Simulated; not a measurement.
This is a relaxation of cell and atoms with the program on LaYN₂ as one 8-atom ordering (Pmc2_1) on the wurtzite lattice; the level of theory is r2SCAN. The starting cell comes from a relaxation with PBE.

```yaml
crystal:
  lattice:
    - [4.0327649987, 0.0, 0.0]
    - [0.0, 7.0758040101, 0.0]
    - [0.0, 0.0, 5.5400599368]
  atoms:
    - { symbol: "Y", position: [0.0, 0.3401478339, 0.0250927389] }
    - { symbol: La, position: [0.5, 0.82900089, 0.0322071261] }
    - { symbol: La, position: [0.5, 0.17099911, 0.5322071261] }
    - { symbol: "Y", position: [0.0, 0.6598521661, 0.5250927389] }
    - { symbol: "N", position: [0.0, 0.3453153502, 0.6111969203] }
    - { symbol: "N", position: [0.5, 0.8195735657, 0.5815032147] }
    - { symbol: "N", position: [0.5, 0.1804264343, 0.0815032147] }
    - { symbol: "N", position: [0.0, 0.6546846498, 0.1111969203] }
kpoints:
  mp_grid: { grid: [6, 4, 4] }
hamiltonian:
  xc: r2scan
scf:
  occupations: { method: fermi_dirac, width: 0.02 }
relax:
  f_tol: 0.005
  cell: {}
```

The trajectory has 10 recorded frames, each with fractional positions and then forces in eV/Å along x, y and z. The last, and any step after a large change of cell, is solved on a basis re-selected at its cell; pressure is positive in compression.

Step 1: energy 0.0 meV/atom from step 1, largest force component 0.037 eV/Å, pressure -0.57 GPa; a = 4.033 Å, b = 7.076 Å, c = 5.540 Å, α = 90.00°, β = 90.00°, γ = 90.00°
```
Y  0.0000 0.3401 0.0251     0.000  -0.001   0.010
La 0.5000 0.8290 0.0322     0.000   0.002   0.034
La 0.5000 0.1710 0.5322     0.000  -0.002   0.034
Y  0.0000 0.6599 0.5251     0.000   0.001   0.010
N  0.0000 0.3453 0.6112     0.000   0.037  -0.013
N  0.5000 0.8196 0.5815     0.000  -0.036  -0.031
N  0.5000 0.1804 0.0815     0.000   0.036  -0.031
N  0.0000 0.6547 0.1112     0.000  -0.037  -0.013
```

Step 2: energy -0.3 meV/atom from step 1, largest force component 0.123 eV/Å, pressure +0.92 GPa; a = 4.025 Å, b = 7.070 Å, c = 5.473 Å, α = 90.00°, β = 90.00°, γ = 90.00°
```
Y  0.0000 0.3399 0.0262     0.000   0.070   0.123
La 0.5000 0.8298 0.0352     0.000  -0.066  -0.019
La 0.5000 0.1702 0.5352     0.000   0.066  -0.019
Y  0.0000 0.6601 0.5262     0.000  -0.070   0.123
N  0.0000 0.3457 0.6087     0.000  -0.017  -0.047
N  0.5000 0.8189 0.5799     0.000   0.004  -0.056
N  0.5000 0.1811 0.0799     0.000  -0.004  -0.056
N  0.0000 0.6543 0.1087     0.000   0.017  -0.047
```

Step 3 (rejected): energy -0.1 meV/atom from step 1, largest force component 0.168 eV/Å, pressure +0.59 GPa; a = 4.027 Å, b = 7.090 Å, c = 5.462 Å, α = 90.00°, β = 90.00°, γ = 90.00°
```
Y  0.0000 0.3414 0.0297     0.000  -0.084  -0.099
La 0.5000 0.8298 0.0332     0.000   0.001   0.168
La 0.5000 0.1702 0.5332     0.000  -0.001   0.168
Y  0.0000 0.6586 0.5297     0.000   0.084  -0.099
N  0.0000 0.3446 0.6106     0.000   0.042  -0.105
N  0.5000 0.8190 0.5765     0.000  -0.030   0.037
N  0.5000 0.1810 0.0765     0.000   0.030   0.037
N  0.0000 0.6554 0.1106     0.000  -0.042  -0.105
```

Step 4: energy -0.9 meV/atom from step 1, largest force component 0.053 eV/Å, pressure +0.31 GPa; a = 4.031 Å, b = 7.089 Å, c = 5.476 Å, α = 90.00°, β = 90.00°, γ = 90.00°
```
Y  0.0000 0.3404 0.0272     0.000   0.011   0.052
La 0.5000 0.8293 0.0349     0.000  -0.013   0.020
La 0.5000 0.1707 0.5349     0.000   0.013   0.020
Y  0.0000 0.6596 0.5272     0.000  -0.011   0.052
N  0.0000 0.3457 0.6091     0.000  -0.008  -0.053
N  0.5000 0.8188 0.5788     0.000   0.006  -0.019
N  0.5000 0.1812 0.0788     0.000  -0.006  -0.019
N  0.0000 0.6543 0.1091     0.000   0.008  -0.053
```

Step 5: energy -1.5 meV/atom from step 1, largest force component 0.029 eV/Å, pressure +0.09 GPa; a = 4.044 Å, b = 7.124 Å, c = 5.427 Å, α = 90.00°, β = 90.00°, γ = 90.00°
```
Y  0.0000 0.3407 0.0302     0.000   0.029   0.016
La 0.5000 0.8295 0.0381     0.000  -0.016  -0.008
La 0.5000 0.1705 0.5381     0.000   0.016  -0.008
Y  0.0000 0.6593 0.5302     0.000  -0.029   0.016
N  0.0000 0.3453 0.6056     0.000   0.025  -0.013
N  0.5000 0.8185 0.5761     0.000  -0.010   0.006
N  0.5000 0.1815 0.0761     0.000   0.010   0.006
N  0.0000 0.6547 0.1056     0.000  -0.025  -0.013
```

Step 6: energy -1.8 meV/atom from step 1, largest force component 0.013 eV/Å, pressure +0.02 GPa; a = 4.055 Å, b = 7.170 Å, c = 5.366 Å, α = 90.00°, β = 90.00°, γ = 90.00°
```
Y  0.0000 0.3415 0.0333     0.000   0.010   0.010
La 0.5000 0.8295 0.0411     0.000   0.000  -0.006
La 0.5000 0.1705 0.5411     0.000   0.000  -0.006
Y  0.0000 0.6585 0.5333     0.000  -0.010   0.010
N  0.0000 0.3455 0.6017     0.000   0.006  -0.013
N  0.5000 0.8174 0.5739     0.000   0.006   0.009
N  0.5000 0.1826 0.0739     0.000  -0.006   0.009
N  0.0000 0.6545 0.1017     0.000  -0.006  -0.013
```

Step 7: energy -1.9 meV/atom from step 1, largest force component 0.013 eV/Å, pressure +0.03 GPa; a = 4.055 Å, b = 7.188 Å, c = 5.348 Å, α = 90.00°, β = 90.00°, γ = 90.00°
```
Y  0.0000 0.3418 0.0343     0.000  -0.004   0.007
La 0.5000 0.8297 0.0419     0.000   0.007   0.000
La 0.5000 0.1703 0.5419     0.000  -0.007   0.000
Y  0.0000 0.6582 0.5343     0.000   0.004   0.007
N  0.0000 0.3456 0.6001     0.000   0.008  -0.001
N  0.5000 0.8174 0.5738     0.000  -0.013  -0.005
N  0.5000 0.1826 0.0738     0.000   0.013  -0.005
N  0.0000 0.6544 0.1001     0.000  -0.008  -0.001
```

Step 8 (rejected): energy -1.8 meV/atom from step 1, largest force component 0.024 eV/Å, pressure -0.06 GPa; a = 4.058 Å, b = 7.186 Å, c = 5.348 Å, α = 90.00°, β = 90.00°, γ = 90.00°
```
Y  0.0000 0.3418 0.0345     0.000   0.013  -0.003
La 0.5000 0.8298 0.0419     0.000  -0.024   0.001
La 0.5000 0.1702 0.5419     0.000   0.024   0.001
Y  0.0000 0.6582 0.5345     0.000  -0.013  -0.003
N  0.0000 0.3457 0.6001     0.000  -0.022  -0.005
N  0.5000 0.8167 0.5735     0.000   0.024   0.007
N  0.5000 0.1833 0.0735     0.000  -0.024   0.007
N  0.0000 0.6543 0.1001     0.000   0.022  -0.005
```

Step 9: energy -1.9 meV/atom from step 1, largest force component 0.004 eV/Å, pressure -0.01 GPa; a = 4.057 Å, b = 7.187 Å, c = 5.347 Å, α = 90.00°, β = 90.00°, γ = 90.00°
```
Y  0.0000 0.3418 0.0344     0.000   0.003  -0.001
La 0.5000 0.8297 0.0419     0.000  -0.004   0.000
La 0.5000 0.1703 0.5419     0.000   0.004   0.000
Y  0.0000 0.6582 0.5344     0.000  -0.003  -0.001
N  0.0000 0.3456 0.6000     0.000  -0.003  -0.001
N  0.5000 0.8171 0.5736     0.000   0.002   0.002
N  0.5000 0.1829 0.0736     0.000  -0.002   0.002
N  0.0000 0.6544 0.1000     0.000   0.003  -0.001
```

Step 10: energy -1.8 meV/atom from step 1, largest force component 0.004 eV/Å, pressure -0.01 GPa; a = 4.057 Å, b = 7.187 Å, c = 5.347 Å, α = 90.00°, β = 90.00°, γ = 90.00°
```
Y  0.0000 0.3418 0.0344     0.000   0.003   0.000
La 0.5000 0.8297 0.0419     0.000  -0.004   0.000
La 0.5000 0.1703 0.5419     0.000   0.004   0.000
Y  0.0000 0.6582 0.5344     0.000  -0.003   0.000
N  0.0000 0.3456 0.6000     0.000  -0.003  -0.002
N  0.5000 0.8171 0.5736     0.000   0.002   0.002
N  0.5000 0.1829 0.0736     0.000  -0.002   0.002
N  0.0000 0.6544 0.1000     0.000   0.003  -0.002
```

In 9 steps the volume changed by -1.4 %; between the first SCF and the last, each on a basis chosen for its cell, the energy fell by 1.8 meV an atom. Final cell: space group Pmc2_1 (No. 26), orthorhombic; conventional cell a = 4.057 Å, b = 7.187 Å, c = 5.347 Å, 19.49 Å³ an atom. Around Y lie 4 N at 2.27–2.34 Å; around La lie 5 N at 2.41–2.84 Å; around N lie 2 Y at 2.27–2.32 Å and 2 La at 2.41 Å; around N lie 2 Y at 2.34 Å and 3 La at 2.51–2.84 Å.

Run as `dft run input.yaml --threads 4 --pin off --max-ram 6451MiB --backend cpu --events-out ev --progress --plain --runs-dir out`.

Question: What wall time did it need on 4 threads of Arm Neoverse V1, with other jobs on the host, and what peak of host memory did it reach?

Answer: About 2 min, with a peak of 0.85 GiB.

Values at 0 K without nuclear motion; spin polarisation is off, and the phase may be a hypothetical one.
